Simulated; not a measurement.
# VPt3 from its elements: all-electron against pseudopotential results

```
CELL_PARAMETERS angstrom
-1.94327 1.94327 3.96361
1.94327 -1.94327 3.96361
1.94327 1.94327 -3.96361
ATOMIC_POSITIONS crystal
V 0.00000 0.00000 0.00000
Pt 0.50000 0.50000 0.00000
Pt 0.75000 0.25000 0.50000
Pt 0.25000 0.75000 0.50000
```

The cell comes from a relaxation on PAW files under the same functional, begun from a database entry that needn't be the ground state.

Level of theory: DFT with PBE, scalar-relativistic, in the program; a Γ-centred 13×13×13 k mesh, Fermi–Dirac smearing of 0.05 eV, spin-polarised from start moments V1 1.5 μB. LAPW: all electrons, basis error target 0.5 meV/atom; PAW: frozen-core files, cutoff 420 eV; norm-conserving: pseudopotentials, cutoff 1143 eV.

The elements are taken as Pt fcc, V bcc, each relaxed on PAW files under the same functional and computed by the same method as the compound; zero-point and thermal terms are left out.

The magnetic state is the one reached from the start moments; other orders weren't searched. Spin–orbit coupling is left out, which matters for the heavy atoms. The norm-conserving files are those that the library serves for this functional.

Question: What is the formation energy by LAPW, and how far do the other methods lie from it?

Answer: -0.459 eV/atom; PAW +0.4 meV/atom; norm-conserving -1.3 meV/atom. The compound is bound against these elements; other compounds of the system weren't compared.

Question: Give the LAPW value for one formula unit in kJ/mol.

Answer: -0.459 eV/atom × 4 atoms × 96.485 kJ/(mol·eV) = -177.1 kJ/mol, at zero temperature and without zero-point motion.

Question: How does the cell move when LAPW relaxes it further?

Answer: It takes no step: the LAPW pressure of -0.03 GPa and the forces already lie within the run's tolerances.

Run times: 4 timed runs behind this (inputs of 4 atoms) took 47 s to 12 min of wall time each, on 2 threads of Arm Neoverse V2. Launch command: `dft run input.yaml --threads 2 --pin off --max-ram 6144MiB --backend cpu --events-out ev --progress --plain --runs-dir out`. The hosts were shared, and the program was a development build.
